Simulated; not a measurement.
Method: DFT PBE, scalar-relativistic, plane waves, PAW. Settings: cutoff 420 eV, Γ-centred meshes spaced at most about 0.3 Å⁻¹, and about 0.25 Å⁻¹ or finer for metals (2π included), Gaussian smearing. No spin polarisation.

Temperature and zero-point effects are left out.

Two relaxed structures of Li₃ZrN₂:

A. Space group Imm2 (No. 44), orthorhombic, a = 3.136 Å, b = 10.093 Å, c = 5.038 Å. Around Li on a site of symmetry m lie 3 N at 2.07–2.08 Å, 1 Zr at 2.81 Å, 9 Li at 2.93–3.25 Å and 2 Zr at 3.26 Å; around Li on a site of symmetry mm2 lie 2 N at 2.10 Å, 2 Zr at 2.68 Å, 4 Li at 2.93 Å, 4 Li at 3.14–3.25 Å and 2 Zr at 3.27 Å; Zr is surrounded by 4 N at 2.16 Å, 4 Li at 2.68–2.81 Å, 2 Zr at 3.14 Å and 6 Li at 3.26–3.27 Å; around N lie 4 Li at 2.07–2.10 Å and 2 Zr at 2.16 Å.

B. Space group P-4m2 (No. 115), tetragonal, a = 3.622 Å, c = 5.201 Å. Li on its first site is surrounded by 4 N at 2.16 Å, 4 Zr at 2.56 Å and 2 Li at 2.60 Å; around Li on its second site lie 4 N at 2.31 Å and 6 Li at 2.56–2.60 Å; around Li on its third site lie 4 N at 2.31 Å, 4 Li at 2.56 Å and 2 Zr at 2.60 Å; Zr has 4 N at 2.16 Å, 6 Li at 2.56–2.60 Å and 4 Zr at 3.62 Å; N has 2 Li at 2.16 Å, 2 Zr at 2.16 Å and 4 Li at 2.31 Å.

Question: Which form is favoured at zero pressure, and by what margin per atom?

Answer: They are level within the accuracy (4 meV/atom apart, with A the lower in these runs). A has space group Imm2 (No. 44), 13.3 Å³/atom and no gap on its mesh; B has space group P-4m2 (No. 115), 11.4 Å³/atom and no gap. Counting N atoms around Li and Zr (those within 1.25 times the shortest such distance or 1.15 times the sum of covalent radii, 1.27 where that leaves under three; a slash parts the counts of unlike sites), A has Li 2/3, Zr 4 and B has Li 4, Zr 4. Both come from invented guesses. The lowest form computed isn't among them: it has space group P4mm (No. 99), 14.6 Å³/atom and lies 74 meV/atom below the best shown.

The k mesh leaves some 4 meV/atom of noise in the energy of each metallic cell. Cells relaxed within their symmetry can be saddle points. Some candidate types were left out of the draw beforehand, so a known form may be missing.
